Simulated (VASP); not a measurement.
VASP 6.6.1 run: AlP

INCAR

```
NBANDS = 11
NSW = 0
ENCUT = 520
NELM = 76
PREC = Accurate
ISIF = 2
EDIFF = 1E-7
LASPH = .TRUE.
MAXMIX = 40
LREAL = .FALSE.
IBRION = -1
LCHARG = .FALSE.
LWAVE = .FALSE.
SIGMA = 0.02
GGA = RP
IVDW = 21
ISMEAR = -1
```

KPOINTS

```
KPOINTS created by Atomic Simulation Environment
0
Gamma
8 8 8
0 0 0
```

POSCAR

```
Al P
 1.0000000000000000
     0.0000000000000000    2.7392572088392972    2.7392572088392972
     2.7392572088392972    0.0000000000000000    2.7392572088392972
     2.7392572088392972    2.7392572088392972    0.0000000000000000
 Al  P
   1   1
Cartesian
  0.0000000000000000  0.0000000000000000  0.0000000000000000
  1.3696286044196486  1.3696286044196486  1.3696286044196486
```

The recommended PBE PAW datasets give the neutral cell 8 valence electrons.

Command

```
mpirun -np 1 vasp_std
```

Q: How does this run end, and what does it give?

A: VASP stopped before the first electronic step.

Standard output (part)

```
POSCAR found type information on POSCAR AlP
 POSCAR found :  2 types and       2 ions
|     EEEEEEE  RRRRRR   RRRRRR   OOOOOOO  RRRRRR      ###     ###     ###     |
|     E        R     R  R     R  O     O  R     R     ###     ###     ###     |
|     E        R     R  R     R  O     O  R     R     ###     ###     ###     |
|     EEEEE    RRRRRR   RRRRRR   O     O  RRRRRR       #       #       #      |
|     E        R    R   R    R   O     O  R    R      ###     ###     ###     |
|     EEEEEEE  R     R  R     R  OOOOOOO  R     R     ###     ###     ###     |
|     vdw_forces_TS: ERROR unsupported xc-functional:                         |
|      please    define parameter VDW_SR for this functional                  |
|       ---->  I REFUSE TO CONTINUE WITH THIS SICK JOB ... BYE!!! <----       |
```

Timing: the VASP run behind this (2 atoms in its input) lasted 0.9 s of wall time on one MPI rank of Intel Xeon Platinum 8488C. The host was shared with other jobs.
